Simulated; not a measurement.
Two states of TiTe

```
CELL_PARAMETERS angstrom
6.11179 3.05590 3.05590
3.05590 6.11179 3.05590
3.05590 3.05590 6.11179
ATOMIC_POSITIONS crystal
Ti 0.00000 0.00000 0.00000
Ti 0.50000 0.50000 0.50000
Te 0.25000 0.25000 0.25000
Te 0.75000 0.75000 0.75000
```

Method: PBE; PAW, plane waves to 420 eV, 6×6×6 Γ-centred mesh, fermi-dirac occupations (width 0.0826 eV), atoms fixed.

State A: Ti1 down, Ti2 down (collinear spin). State B: Ti1 up, Ti2 down (collinear spin).

Which state is lower, and how do they differ?

State B is lower by 27.7 meV an atom at zero smearing; in free energy at this smearing B lies -24.3 meV an atom from A.

| state | free energy (meV/atom) | largest moment in a small sphere (μB) | net moment (μB/cell) | gap on mesh (eV) | pressure (GPa) | largest force (eV/Å) |
| --- | --- | --- | --- | --- | --- | --- |
| A | 24.3 | 1.64 | 3.84 | metal | -7.3 | 0.00 |
| B | 0.0 | 1.59 | 0.00 | metal | -7.7 | 0.00 |

Origin: a known structure type with other elements, at an estimated volume, so it need not be a known compound.

Of two timed runs behind this (inputs of 4 atoms), the shorter took 70 s of wall time and the longer 1.8 min, on one thread (processor not recorded). The program was a development build.
